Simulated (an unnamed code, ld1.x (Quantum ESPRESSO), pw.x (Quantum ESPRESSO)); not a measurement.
# magnesium (Mg): does the TM potential hold in the solid?

Mg (Z = 12), norm-conserving Troullier–Martins (Kleinman–Bylander form), made with ld1.x (Quantum ESPRESSO) 7.5 (LDA (PW92), scalar-relativistic). Core [Ne], reference 3s2 3p0. Waves: 3s (bound): rc 1.85 bohr; 3p (bound, empty): rc 3.15 bohr. Local part: the p channel. Core correction: Bessel-smoothed model core, default radius (core density twice the valence density).

Atomic tests: cutoffs needed: 8 Ry and 21 Ry (the cutoffs (Ry, on a coarse ladder) from which the occupation-weighted sum of valence levels, in a spherical-Bessel basis at the reference potential, stays within 10 and 1 mRy of its value at 400 Ry); ghost test: no extra level below or beside the all-electron valence levels (s, p, d, f tested) (spherical-Bessel basis up to 400 Ry, 20 bohr box); largest excitation error: -15 meV (all-electron minus pseudo) for 3s0 3p1, out of 5 test configurations.

Crystal test: fcc Mg in pw.x 7.5, no spin, 13³ k-points, Fermi–Dirac smearing 0.01 Ry, cutoffs 50/200 Ry. The reference is all-electron LAPW (unnamed code) with the same functional, mesh and smearing; V0 and B0 come from Birch–Murnaghan fits to the pressures at five volumes. Errors are pseudo minus all-electron; Δ is the rms difference of the E(V) curves that follow from these fits, minima aligned, over ±6 % about the mean V0. Mesh and smearing are coarse, so the numbers serve the comparison and aren't converged zero-temperature values; the lattice is a test structure that the element need not adopt.

```csv
V (Å³/atom),P all-electron (GPa),P pseudo (GPa)
20.779,2.10,4.35
21.326,0.94,3.02
21.873,-0.08,1.84
22.420,-0.97,0.80
22.967,-1.77,-0.12
```

All-electron: a0 = 4.436 Å (V0 = 21.83 Å³/atom), B0 = 38.5 GPa.

Pseudopotential: mean pressure error (GPa): +1.93; a0 (Å): 4.507; a0 error (%): +1.60; B0 error (%): -4.4; Δ (meV/atom): 8.8. The largest radius (3.15 bohr) exceeds half the bond length (2.97 bohr), so the spheres overlap, which is one possible source of error among others. This is a poor potential for the solid.

Q: At the middle volume, how do free energy and pressure move when the wave cutoff is lowered (ecutrho kept at four times it)?

A:

```csv
cutoff (Ry),shift of F (meV/atom),shift of P (GPa)
22,+5.0,-0.12
30,+2.7,+0.01
40,+1.1,-0.03
```

Input at the middle volume:

```
&control
  calculation='scf', prefix='x', pseudo_dir='./', outdir='./tmp', tstress=.true., disk_io='low'
/
&system
  ibrav=0, nat=1, ntyp=1, ecutwfc=50, ecutrho=200, nbnd=8,
  occupations='smearing', smearing='fd', degauss=0.01
/
&electrons
  conv_thr=1e-09, mixing_beta=0.4, electron_maxstep=70
/
ATOMIC_SPECIES
Mg 1.0 Mg.UPF
CELL_PARAMETERS angstrom
  0.00000000 2.21969235 2.21969235
  2.21969235 0.00000000 2.21969235
  2.21969235 2.21969235 0.00000000
ATOMIC_POSITIONS crystal
Mg 0.0000 0.0000 0.0000
K_POINTS automatic
13 13 13 0 0 0
```

```bash
pw.x < Mg.scf.in > Mg.scf.out
```

Lines of the output:

```
Message from routine setup:
     using ibrav=0 with symmetry is DISCOURAGED, use correct ibrav instead
     lattice parameter (alat)  =       5.9321  a.u.
     unit-cell volume          =     147.6063 (a.u.)^3
     number of electrons       =         2.00
     number of Kohn-Sham states=            8
     kinetic-energy cutoff     =      50.0000  Ry
     charge density cutoff     =     200.0000  Ry
     scf convergence threshold =      1.0E-09
     Exchange-correlation= PW
     number of k points=    84  Fermi-Dirac smearing, width (Ry)=  0.0100
     iteration #  1     ecut=    50.00 Ry     beta= 0.40
     total energy              =      -5.26790541 Ry
     estimated scf accuracy    <       0.00336575 Ry
     iteration #  2     ecut=    50.00 Ry     beta= 0.40
     total energy              =      -5.26751726 Ry
     estimated scf accuracy    <       0.00114736 Ry
     iteration #  3     ecut=    50.00 Ry     beta= 0.40
     total energy              =      -5.26753865 Ry
     estimated scf accuracy    <       0.00000103 Ry
     iteration #  4     ecut=    50.00 Ry     beta= 0.40
     total energy              =      -5.26753922 Ry
     estimated scf accuracy    <       0.00000001 Ry
     iteration #  5     ecut=    50.00 Ry     beta= 0.40
     total energy              =      -5.26753923 Ry
     estimated scf accuracy    <          1.9E-09 Ry
     iteration #  6     ecut=    50.00 Ry     beta= 0.40
     the Fermi energy is     3.8497 ev
!    total energy              =      -5.26753923 Ry
     estimated scf accuracy    <          2.5E-10 Ry
     smearing contrib. (-TS)   =      -0.00186008 Ry
     The total energy is F=E-TS. E is the sum of the following terms:
     one-electron contribution =       1.36651524 Ry
     hartree contribution      =       0.00389877 Ry
     xc contribution           =      -4.45002035 Ry
     ewald contribution        =      -2.18607281 Ry
     convergence has been achieved in   6 iterations
          total   stress  (Ry/bohr**3)                   (kbar)     P=       18.40
```

The run at the middle volume (84 k-points, 6 iterations) took about 3.1 s on one core of a shared host (AMD EPYC 9R45 96-Core Processor, 96 threads, 376 GiB, load 30).
